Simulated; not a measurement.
**(110) slab of zincblende CdTe, 16.1 Å thick as cut, bare faces**

PAW, plane waves, no spin–orbit coupling unless named; atoms relaxed with PBEsol, the curve by HSE06. The curve holds the local part of the PAW potentials, so its shape inside matter depends on the files.

```xyz
16
Lattice="3.2446 -3.2446 0.0000 0.0000 0.0000 6.4893 -20.5486 -20.5486 0.0000" Properties=species:S:1:pos:R:3 pbc="T T T"
Cd  -11.1215  -11.1283    0.0714
Cd   -5.0218   -5.0302    6.0914
Cd  -14.4291  -14.4356    0.1110
Cd   -7.8841   -7.8916    0.0659
Cd  -13.8986  -17.1520    2.8459
Cd   -7.8009  -11.0525    3.3159
Cd  -11.0376  -14.2888    3.3103
Cd   -4.4925   -7.7450    3.3561
Te  -16.1091  -16.1173    1.5620
Te   -9.4919   -9.4989    1.6941
Te  -12.7465  -12.7530    1.6787
Te   -6.2667   -6.2745    1.7240
Te  -12.6553  -15.9063    4.9682
Te   -6.1757   -9.4277    4.9234
Te   -9.4302  -12.6817    4.9391
Te   -2.8116   -6.0646    4.8074
```

Planar mean of the electrostatic potential energy along the normal, from the vacuum level:

(z (Å), v (eV)): (0.00, 0.00), (0.29, 0.00), (0.73, 0.00), (1.02, 0.00), (1.31, 0.00), (1.74, 0.00), (2.03, 0.00), (2.32, 0.00), (2.76, 0.00), (3.05, 0.00), (3.34, -0.01), (3.63, -0.02), (4.07, -0.05), (4.36, -0.12), (4.65, -0.28), (5.09, -0.95), (5.38, -2.19), (5.67, -3.31), (6.10, -3.04), (6.39, -4.03), (6.68, -6.07), (7.12, -6.71), (7.41, -5.64), (7.70, -5.47), (8.14, -7.07), (8.43, -7.30), (8.72, -6.29), (9.01, -5.70), (9.44, -5.48), (9.74, -4.17), (10.03, -3.71), (10.46, -5.73), (10.75, -5.85), (11.04, -5.74), (11.48, -6.65), (11.77, -5.93), (12.06, -4.06), (12.50, -4.57), (12.79, -6.30), (13.08, -6.50), (13.51, -5.75), (13.80, -6.04), (14.09, -5.52), (14.53, -3.60), (14.82, -4.71), (15.11, -5.96), (15.40, -5.88), (15.84, -6.16), (16.13, -6.61), (16.42, -5.58), (16.85, -3.58), (17.15, -4.96), (17.44, -6.51), (17.87, -6.04), (18.16, -5.70), (18.45, -5.94), (18.89, -4.36), (19.18, -3.66), (19.47, -4.87), (19.91, -5.75), (20.20, -5.85), (20.49, -6.85), (20.78, -7.38), (21.21, -5.87), (21.50, -5.41), (21.80, -6.12), (22.23, -6.79), (22.52, -5.08), (22.81, -3.31), (23.25, -3.36), (23.54, -2.91), (23.83, -1.48), (24.27, -0.43), (24.56, -0.19), (24.85, -0.08), (25.28, -0.02), (25.57, -0.01), (25.86, 0.00), (26.15, 0.00), (26.59, 0.00), (26.88, 0.00), (27.17, 0.00), (27.61, 0.00), (27.90, 0.00), (28.19, 0.00), (28.62, 0.00), (28.91, 0.00)

Q: How far below the vacuum level do the top filled and the lowest empty level lie, by each functional?

A: PBEsol: 5.24 and 4.16 eV (gap 1.08 eV, a 6×4×1 mesh); HSE06: 5.73 and 3.77 eV (gap 1.96 eV, a 4×3×1 mesh); r²SCAN: 5.48 and 3.88 eV (gap 1.60 eV, a 4×3×1 mesh). Either level can be a surface state and not a band edge of the crystal.

Wall-clock times: PBEsol single point (2 atoms), 3.3 s on 7 threads; r2SCAN single point (2 runs, 2 to 16 atoms), 2.4 to 4.2 s each on 7 to 8 threads, plus one NVIDIA GB300 GPU for one of the runs; PBEsol relaxation (16 atoms), 15 s on one NVIDIA GB300 GPU, with 8 threads; HSE06 single point (2 runs, 2 to 16 atoms), 43 s to 3.6 min each on 7 to 8 threads, plus one NVIDIA GB300 GPU for one of the runs. They ran on 7 to 8 threads of Arm Neoverse V2, plus one NVIDIA GB300 GPU for 3 of the runs. The times give a sense of scale, and aren't a controlled comparison. The hosts were shared with other jobs. The program was a development build.
